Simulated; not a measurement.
# Relaxing CrW

Computed with an electronic-structure code, DFT PBE, scalar-relativistic, plane waves, PAW. Cutoff 420 eV, Γ-centred k mesh, Gaussian smearing, no spin polarisation in the final step.

CrW was placed on the NaTl (B32) structure type (Fd-3m, No. 227), with Cr in place of Na, W in place of Tl, at a guessed volume.

```yaml
crystal:
  lattice:
    - [0.00000, 3.08405, 3.08405]
    - [3.08405, 0.00000, 3.08405]
    - [3.08405, 3.08405, 0.00000]
  atoms:
    - { symbol: Cr, position: [0.50000, 0.50000, 0.50000] }
    - { symbol: Cr, position: [0.75000, 0.75000, 0.75000] }
    - { symbol: W, position: [0.00000, 0.00000, 0.00000] }
    - { symbol: W, position: [0.25000, 0.25000, 0.25000] }
```

Cell and atoms relax at zero pressure; the relaxation can't lower the symmetry of the start. After a coarse first stage the cell is made exact in the group found at 0.06 Å.

Energies over the elements count from the elements' standard structures at the same level, with no empirical corrections.

Problem. Which crystal results?

Solution. It keeps Fd-3m (No. 227). The result has the NaTl (B32) structure. Conventional cell: a = 6.079 Å. Cr is coordinated by 4 Cr at 2.63 Å, 4 W at 2.63 Å and 6 W at 3.04 Å; around W lie 4 Cr at 2.63 Å, 4 W at 2.63 Å and 6 Cr at 3.04 Å.

```cif
data_structure
_symmetry_space_group_name_H-M 'Fd-3m:1'
_symmetry_Int_Tables_number 227
_cell_length_a 6.0786
_cell_length_b 6.0786
_cell_length_c 6.0786
_cell_angle_alpha 90.000
_cell_angle_beta 90.000
_cell_angle_gamma 90.000
_cell_volume 224.60
loop_
_atom_site_label
_atom_site_type_symbol
_atom_site_symmetry_multiplicity
_atom_site_Wyckoff_symbol
_atom_site_fract_x
_atom_site_fract_y
_atom_site_fract_z
_atom_site_occupancy
Cr1 Cr 8 a 0.50000 0.00000 0.50000 1
W1 W 8 b 0.00000 0.00000 0.50000 1
```

Problem. What are its volume, energy, density and gap?

Solution. The volume per atom is 14.04 Å³, the density is 13.95 g/cm³ and the energy over the elements is 0.11 eV/atom. The gap on the 14×14×14 mesh is 0 eV (a metal).

The final run used a 14×14×14 mesh on its 4-atom cell and 0.10 eV smearing. The k mesh leaves about 4 meV/atom of noise in metals. Spin–orbit coupling is left out. Symmetry constrained the relaxation, so the result can be a saddle point.

Cost: 3 runs of about 0.95 core-minutes in all, on Arm Neoverse V2 (shared hosts).